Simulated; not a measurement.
**LaS (rocksalt): equation of state**

An exercise on one series of results from a longer session: the logs are not shown, and one member is left open.

Program: an electronic-structure code. Level of theory: DFT r²SCAN, scalar-relativistic, plane waves, PAW. These are calculated values, not measurements.

2 further runs of the same task are left out: 2 that didn't finish.

### The starting structure

The structure is cubic, space group Fm-3m (No. 225). The conventional cell has a = 5.889 Å, b = 5.889 Å, c = 5.889 Å, α = 90.00°, β = 90.00°, γ = 90.00°. La (site symmetry m-3m) is surrounded by 6 S at 2.94 Å. S (site symmetry m-3m) is surrounded by 6 La at 2.94 Å.

Structure file:

```cif
data_structure
_symmetry_space_group_name_H-M 'P 1'
_symmetry_Int_Tables_number 1
_cell_length_a 4.1639
_cell_length_b 4.1639
_cell_length_c 4.1639
_cell_angle_alpha 60.000
_cell_angle_beta 60.000
_cell_angle_gamma 60.000
_cell_volume 51.05
loop_
_atom_site_label
_atom_site_type_symbol
_atom_site_fract_x
_atom_site_fract_y
_atom_site_fract_z
_atom_site_occupancy
La1 La 0.50000 0.50000 0.50000 1
S1 S 0.00000 0.00000 0.00000 1
```

This cell comes from an earlier session at r²SCAN: 25.524 Å³/atom at 0.00 GPa, on a 10×10×10 mesh.

Volume factors to run: 0.980, 1.020, 0.960, 1.040, 1.070.

Set-up of the first run:

File input.yaml:

```yaml
crystal:
  lattice:
    - [0.0, 2.924543796, 2.924543796]
    - [2.924543796, 0.0, 2.924543796]
    - [2.924543796, 2.924543796, 0.0]
  atoms:
    - { symbol: La, position: [0.5, 0.5, 0.5] }
    - { symbol: S, position: [0.0, 0.0, 0.0] }
basis:
  ecutwfc: 500
  ecutrho_ratio: 4
kpoints:
  mp_grid: { grid: [10, 10, 10] }
hamiltonian:
  xc: r2scan
scf:
  occupations: { method: gaussian, width: 0.05 }
output:
  forces: true
  stress: true
  eigenvalues: true
```

Started as:

```
> dft run input.yaml --threads 2 --pin off --max-ram 3072MiB --backend cpu --events-out ev --progress --plain --runs-dir out
```

Steps of the session up to this table: Scaling the volume by 0.980; Volume × 1.020; Volume × 0.960; Scaling the volume by 1.040; Scaling the volume by 1.070.

One table of the session follows, with a row left open; its other results are not shown here.

It belongs to the step «The fit». 

| volume (Å³/atom) | energy (meV/atom) | pressure (GPa) |
| --- | --- | --- |
| 24.503 | 11.54 | 3.76 |
| 25.013 | 2.77 | 1.78 |
| 25.524 | 0.00 | 0.00 |
| 26.034 | 2.59 | -1.59 |
| 26.545 | ? | ? |
| 27.311 | 29.01 | -4.89 |

**Question.** Estimate the row for volume (Å³/atom) = 26.545.

Worked estimate for «energy (meV/atom)». A straight line through the neighbours (26.034, 2.59) and (27.311, 29.01) gives 2.59 + (29.01 − 2.59) × (26.545 − 26.034) / (27.311 − 26.034) = 13.16; a parabola fitted to 3 rows on both sides gives 9.74.

**Answer.** energy (meV/atom): 9.98; pressure (GPa): -3.02. In «energy (meV/atom)» the line misses by +3.18 and the parabola by -0.24.

Timing: 6 of the runs behind this (r2SCAN single point; inputs of 2 atoms) took 1.4 to 7 s of wall time each (median 1.6 s), on 2 threads of Intel Xeon 6975P-C (Granite Rapids). The hosts were shared, so the times are rough. The program was a development build.
